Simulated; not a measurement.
**NiTe2: how the settings move a single-point run**

Aim: see which settings change the result for NiTe2, by how much, and at what cost. The cell is built on a prototype (3R-MoS2 type) and needn't be the phase found in nature.

Computed with an electronic-structure code (reference: DFT, PBE, plane waves, PAW, unless a step's input says otherwise).

3 further runs of the same task are left out: 1 for a known fault of the program, 2 that didn't finish.

## 1. The system as given

The structure is trigonal, space group R3m (No. 160). The conventional cell has a = 3.716 Å, b = 3.716 Å, c = 17.971 Å, α = 90.00°, β = 90.00°, γ = 120.00°. Ni (site symmetry 3m) is surrounded by 6 Te at 2.58 to 2.59 Å. Around Te (site symmetry 3m) lie 3 Ni at 2.59 Å and 1 Te at 2.89 Å. Te (site symmetry 3m) has 3 Ni at 2.58 Å and 1 Te at 2.89 Å as nearest neighbours.

Coordinates:

```
Ni Te
1.0
     1.85786    1.07263    5.99048
    -1.85786    1.07263    5.99048
     0.00000   -2.14527    5.99048
Ni Te
1 2
Direct
  0.99961 0.99961 0.99961
  0.41388 0.41388 0.41388
  0.25318 0.25318 0.25318
```

## 2. Reference

Contents of input.yaml:

```yaml
crystal:
  lattice:
    - [1.8578570554, 1.072634271, 5.9904777872]
    - [-1.8578570554, 1.072634271, 5.9904777872]
    - [0.0, -2.1452685421, 5.9904777872]
  atoms:
    - { symbol: Ni, position: [-0.0003927541, -0.0003927541, -0.0003927541] }
    - { symbol: Te, position: [0.4138772176, 0.4138772176, 0.4138772176] }
    - { symbol: Te, position: [0.2531822031, 0.2531822031, 0.2531822031] }
kpoints:
  mp_grid: { grid: [6, 6, 6] }
hamiltonian:
  xc: pbe
scf:
  occupations: { method: fermi_dirac, width: 0.02 }
  n_extra_bands: 4
output:
  forces: true
  stress: true
  eigenvalues: true
```

On the command line:

```console
$ dft run input.yaml --threads 4 --pin off --max-ram 3686MiB --backend cpu --events-out ev --progress --plain --runs-dir out
```

## 3. Changing settings: ecutwfc 350

input.yaml, as its differences from that of step 2:

```diff
@@ -20 +20,3 @@
   eigenvalues: true
+basis:
+  ecutwfc: 350
```

## 4. Changed: ecutrho_ratio 8

input.yaml, as its differences from that of step 2:

```diff
@@ -16,2 +16,3 @@
   n_extra_bands: 4
+  max_iter: 80
 output:
@@ -20 +21,3 @@
   eigenvalues: true
+basis:
+  ecutrho_ratio: 8
```

Q: Predict the outcome of this session. Wanted: for each run, ending; energy change; pressure; gap; force.

The runs gave:

```csv
run,ending,energy change,pressure (GPa),gap (eV),force (eV/Å),cycles,time
reference,converged,0,2.4,0.00,0.44,8,5.5 s
1: ecutwfc 350,converged,+6.7 meV/atom,2.4,0.00,0.45,8,4.4 s
2: ecutrho_ratio 8,converged,0.0 meV/atom,2.4,0.00,0.44,8,6.8 s
```

Residual by cycle in the longest SCF loop of each run; runs are numbered as in the table. The quantity is the density residual dr2, in eV.

```csv
cycle,reference,run 1,run 2
1,0.0181,0.0188,0.0181
2,0.00728,0.0315,0.00734
3,0.00265,0.0123,0.00264
4,2.4e-4,0.00158,2.3e-4
5,6.5e-5,8.2e-4,6.0e-5
6,2.4e-6,2.3e-5,2.1e-6
7,2.7e-7,4.3e-7,2.3e-7
8,2.4e-8,1.5e-8,2.0e-8
```

**Reading.** Of the converged runs whose energies compare with the reference's, «ecutwfc 350» moves the energy most (+6.7 meV/atom) and «ecutrho_ratio 8» least (0.0 meV/atom). Run 1 ran under the cutoff that the potentials recommend, as the log warns, so basis error is mixed into its values. The reference leaves spin out although Ni can carry a moment, so its state need not be the lowest.

Timing: 4 timed runs behind this (inputs of 3 atoms; 1 unconverged or failed) lasted 4.4 to 59 s of wall time each, on 4 threads (processor not recorded). Among them: PBE single point, 5.5 s. The program was a development build.
